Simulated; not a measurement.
Input

```yaml
crystal:
  lattice:
    - [3.4468763766, 0.0, 0.0]
    - [-1.7234381883, 2.9850825058, 0.0]
    - [0.0, 0.0, 5.5983001901]
  atoms:
    - { symbol: Er, position: [0.3333333333, 0.6666666667, 0.25], spin: 2.336 }
    - { symbol: Er, position: [0.6666666667, 0.3333333333, 0.75], spin: 2.336 }
hamiltonian:
  xc: lda
  pseudopotentials:
    kind: paw
    paw:
      Er: "pseudopotentials/Er.paw"
basis:
  ecutwfc: 420
  fft_grid_basis: typed
kpoints:
  mp_grid: { grid: [14, 14, 8], shift: [0, 0, 0] }
magnetization:
  spin_polarized: true
scf:
  occupations: { method: fermi_dirac, width: 0.05 }
output:
  stress: true
```

and its output:

```
Warning: the record states the generating functional pbe (its physics header spells it `PBE`), which answers neither for hamiltonian.xc's functional nor for the lda family's — results may be inconsistent (PPs are generated against a specific XC)
Warning: where this run starts from atoms, the 4f shell of Er (site 0, from 0) starts with a moment of 2.52 μB, by Hund's first rule and in the place of the 2.34 μB that the deck gives it, the electrons of either spin spread evenly over its orbitals. The first iterations hold it so, then one of them chooses the order of the orbitals in the run's own bands; that SCF has its whole band count from the start. From atoms the spins of two such shells start parallel, and a state with them opposed can lie lower; the other sense is tried behind the close alone, where the run goes by scf.lower_state_search: standard or full and nothing bars that. To start from spheres of the given moment, with no order chosen, type scf.initial_density.shell_occupations: []
Warning: where this run starts from atoms, the 4f shell of Er (site 1, from 0) starts with a moment of 2.52 μB, by Hund's first rule and in the place of the 2.34 μB that the deck gives it, the electrons of either spin spread evenly over its orbitals. The first iterations hold it so, then one of them chooses the order of the orbitals in the run's own bands; that SCF has its whole band count from the start. From atoms the spins of two such shells start parallel, and a state with them opposed can lie lower; the other sense is tried behind the close alone, where the run goes by scf.lower_state_search: standard or full and nothing bars that. To start from spheres of the given moment, with no order chosen, type scf.initial_density.shell_occupations: []
Engine: dft, aarch64-unknown-linux-gnu
Pseudopotentials: kind: paw
Pseudopotential: Er, paw, valence charge 22, recommended cutoff 420 eV (normal) 
Functional definition: SPW92
  exchange = slater_x
  correlation = pw_c
Crystal: 2 atoms, lattice volume = 57.602 Å³
Basis set: ecut = 420 eV, 1099 PW (Γ)
Bands: 30, of which v1, the nominal top of the filled ones, is band 22 counted from 1 (21 counted from 0)
Symmetry: 24 space group operations
Space group: P63/mmc (ITA 194), of the structure as read, at distance tolerance 3.9e-5 Å
Magnetic group: BNS 194.263 (UNI 1493), of the structure as read, at distance tolerance 3.9e-5 Å
k-points: 120 of 1568
Non-local potential: Er, projectors of the file, l = 0: 3, l = 1: 2, l = 2: 2, l = 3: 3
PAW form: soft (Blöchl's): semilocal exchange-correlation on the pseudo side does not see the compensation charge
PAW frozen core: Er, regenerated for the run's functional, and the local potential with it (the file was generated under x = pbe(κ = 0.804, μ = 0.2195149727645171), c = pbe(β = 0.06672455060314922))
PAW one-centre angular grid: Er, 590 points (default); XC on 64 Gauss nodes
Initial density: superposition of atomic densities (chi_scale 0.1, normalization cell)
Initial wavefunctions: pseudopotential atomic-orbital guess
Functional: x = slater, c = lda
SCF iter   1: F=—  HF=-23725.264447 eV  |F-HF|=—  |Δ(HF+E_count)|=         —  Δρ=1.49e-2 (↑1.49e-2 ↓1.34e-2)  dr2=3.70e-1  dr2_m=5.54e-3  M=4.777 μB ∫|m|=4.940 μB  β_m=0.30  ethr=3.10e-3  ⟨swp⟩=5.1  Hψ=29178  notcnv=0  defer=6
spin=Collinear: Kerker preconditioning applied to the charge; magnetization (m = ρ↑ − ρ↓) channel mixes plain (no charge-response kernel on spin).
SCF iter   2: F=—  HF=-23725.031764 eV  |F-HF|=—  |Δ(HF+E_count)|=   2.33e-1  Δρ=7.64e-3 (↑7.64e-3 ↓5.82e-3)  dr2=9.65e-2  dr2_m=3.72e-3  M=4.742 μB ∫|m|=4.932 μB  β_m=0.41  ethr=8.42e-4  ⟨swp⟩=2.7  Hψ=15057  notcnv=0  defer=28
SCF iter   3: F=—  HF=-23725.006455 eV  |F-HF|=—  |Δ(HF+E_count)|=   2.53e-2  Δρ=4.90e-3 (↑4.90e-3 ↓4.47e-3)  dr2=5.25e-2  dr2_m=1.19e-3  M=4.696 μB ∫|m|=4.951 μB  β_m=0.45  ethr=2.19e-4  ⟨swp⟩=3.1  Hψ=13819  notcnv=0  defer=28
SCF iter   4: F=—  HF=-23725.036473 eV  |F-HF|=—  |Δ(HF+E_count)|=   3.00e-2  Δρ=1.84e-3 (↑1.44e-3 ↓1.84e-3)  dr2=3.34e-3  dr2_m=3.71e-4  M=4.627 μB ∫|m|=4.956 μB  β_m=0.72  ethr=1.19e-4  ⟨swp⟩=2.1  Hψ=13657  notcnv=0  defer=28
SCF iter   5: F=—  HF=-23725.048391 eV  |F-HF|=—  |Δ(HF+E_count)|=         —  Δρ=1.08e-2 (↑8.86e-4 ↓1.08e-2)  dr2=8.61e-3  dr2_m=1.56e-2  M=4.539 μB ∫|m|=4.954 μB  β_m=0.72  ethr=7.59e-6  ⟨swp⟩=2.0  Hψ=15066  notcnv=0  defer=28
...
SCF iter  17: F=—  HF=-23725.055792 eV  |F-HF|=—  |Δ(HF+E_count)|=   2.43e-6  Δρ=2.26e-5 (↑1.15e-5 ↓2.26e-5)  dr2=1.84e-7  dr2_m=8.36e-8  M=4.582 μB ∫|m|=4.881 μB  β_m=0.63  ethr=4.43e-10  ⟨swp⟩=2.8  Hψ=21444  notcnv=0  defer=74
SCF iter  18: F=—  HF=-23725.055795 eV  |F-HF|=—  |Δ(HF+E_count)|=   3.67e-6  Δρ=1.19e-5 (↑2.55e-6 ↓1.19e-5)  dr2=4.56e-8  dr2_m=1.63e-8  M=4.582 μB ∫|m|=4.881 μB  β_m=1.00  ethr=4.19e-10  ⟨swp⟩=3.7  Hψ=25249  notcnv=0  defer=74
SCF iter  19: F=—  HF=-23725.055796 eV  |F-HF|=—  |Δ(HF+E_count)|=   7.15e-7  Δρ=4.74e-6 (↑4.74e-6 ↓4.26e-6)  dr2=9.45e-9  dr2_m=4.75e-9  M=4.582 μB ∫|m|=4.882 μB  β_m=1.00  ethr=1.04e-10  ⟨swp⟩=3.5  Hψ=26218  notcnv=0  defer=74
SCF iter  20: F=—  HF=-23725.055796 eV  |F-HF|=—  |Δ(HF+E_count)|=   1.10e-8  Δρ=9.52e-6 (↑4.53e-6 ↓9.52e-6)  dr2=9.51e-8  dr2_m=3.58e-9  M=4.582 μB ∫|m|=4.882 μB  β_m=0.88  ethr=2.15e-11  ⟨swp⟩=3.1  Hψ=23767  notcnv=0  defer=74
SCF iter  21: F=—  HF=-23725.055796 eV  |F-HF|=—  |Δ(HF+E_count)|=   1.87e-8  Δρ=2.40e-6 (↑1.30e-6 ↓2.40e-6)  dr2=5.67e-9  dr2_m=4.47e-10  M=4.582 μB ∫|m|=4.882 μB  β_m=0.82  ethr=2.15e-11  ⟨swp⟩=3.0  Hψ=22789  notcnv=0  defer=74
SCF iter  22: F=-23725.055796 eV  HF=-23725.055796 eV  |F-HF|=3.14e-8  |Δ(HF+E_count)|=   1.84e-9  Δρ=6.47e-6 (↑6.92e-7 ↓6.47e-6)  dr2=2.17e-8  dr2_m=5.01e-9  M=4.582 μB ∫|m|=4.882 μB  ethr=1.29e-11  ⟨swp⟩=3.5  Hψ=38372  notcnv=0
SCF 2 converged in 22 iterations: F = -23725.055796 eV  dr2 = 2.17e-8
SCF converged after 22 iterations
Magnetization: 4.5816 μB (24.2908 up, 19.7092 down)
Absolute magnetization: 4.8743 μB (∫|ρ↑−ρ↓|, with the PAW one-centre terms)
Spin contamination: 0.1845 ħ² per cell (⟨S²⟩ above its minimum at these occupations)
Per-site moments (μB) at R_I (Å): [(2.336905151117408, 1.4167174332596177), (2.336905151117407, 1.4167174332596177)]
Free energy (F): -23725.055796 eV
Harris-Foulkes:  -23725.055796 eV  (|F-HF|=3.14e-8)
Internal energy: -23724.877518 eV  (E = F + TS)
E sigma→0 (E₀):  -23724.966657 eV
Entropy (-TS):   -0.178278 eV (-89.139 meV/atom)
Fermi energy:    13.321117 eV
--- Per-component energies (eV) ---
  E_band       = 82.438808
  E_kinetic    = 757.640611
  E_local      = -8874.004233  (includes V_loc(G=0)·N_el)
  E_nonlocal   = 1373.503546
  E_hartree    = 3786.040685
  E_xc         = -386.480957
  E_vxc        = -454.466252  (∫ρ·V_xc dr)
  E_paw        = -13818.624878  (= ΣΔE_a)
  E_vpaw       = -292.334344  (= ΣTr[D̂ρ^β])
  E_aug_tail   = -0.000001  (compensation charges beyond the density's cutoff)
  E_ewald      = -6566.701937
  E_core_change = 3.749646  (= ΣΔE_core)
  E_smearing   = -0.178278  (= −TS)
  E_closure    = -0.000000  (closes the sum)
  Σ components = -23725.055796   (vs F -23725.055796, Δ=0.00e0)
--- Stress (GPa, compression-positive) ---
       -0.516978       0.000000      -0.000000
        0.000000      -0.516978       0.000000
        0.000000       0.000000      -0.701530
  P = ⅓ Tr σ = -0.5785 GPa (-5.785 kbar)
--- Band table (eV; the first three rows and the last of 336) ---
  k-point 0 ↑: bands = ["-35.7420", "-35.6778", "-10.3276", "-9.6124", "-9.6124", "-9.5077", "-9.5034", "-9.5034", "8.0236", "11.0743", "11.1114", "11.1484", "11.1484", "11.1966", "11.1966", "11.3148", "11.4865", "11.5969", "11.6323", "11.6323", "11.6836", "11.6836", "11.7589", "11.7692", "14.7756", "15.9373", "15.9373", "15.9797", "16.6632", "16.6632"]
  k-point 1 ↑: bands = ["-35.7396", "-35.6802", "-10.2986", "-9.6083", "-9.6083", "-9.5416", "-9.5076", "-9.5076", "8.1444", "11.0499", "11.1124", "11.1499", "11.1499", "11.1943", "11.1943", "11.2493", "11.4888", "11.5897", "11.6356", "11.6356", "11.6838", "11.6838", "11.7593", "11.7683", "14.6788", "15.8661", "15.8814", "15.8814", "16.5670", "16.5670"]
  k-point 2 ↑: bands = ["-35.7327", "-35.6872", "-10.2154", "-9.6366", "-9.5965", "-9.5965", "-9.5195", "-9.5195", "8.4933", "10.8439", "11.1151", "11.1540", "11.1543", "11.1543", "11.1879", "11.1879", "11.4958", "11.5696", "11.6445", "11.6445", "11.6831", "11.6831", "11.7604", "11.7668", "14.5345", "15.5638", "15.7975", "15.7975", "16.3377", "16.3377"]
  k-point 167 ↓: bands = ["-34.7151", "-34.7099", "-9.4746", "-9.3799", "-9.3653", "-9.1870", "-9.1382", "-9.0787", "12.5995", "12.8061", "12.9551", "13.0283", "13.0461", "13.0539", "13.1172", "13.1524", "13.1903", "13.2197", "13.2701", "13.3422", "13.3945", "13.4277", "13.4729", "13.4920", "13.5235", "13.5903", "15.1131", "15.1367", "16.6266", "19.6157"]
```

The f occupation was not exhaustively searched.

The run behind this (2 atoms in its input) took 2.1 min of wall time on 4 threads (processor not recorded). The program was a development build.
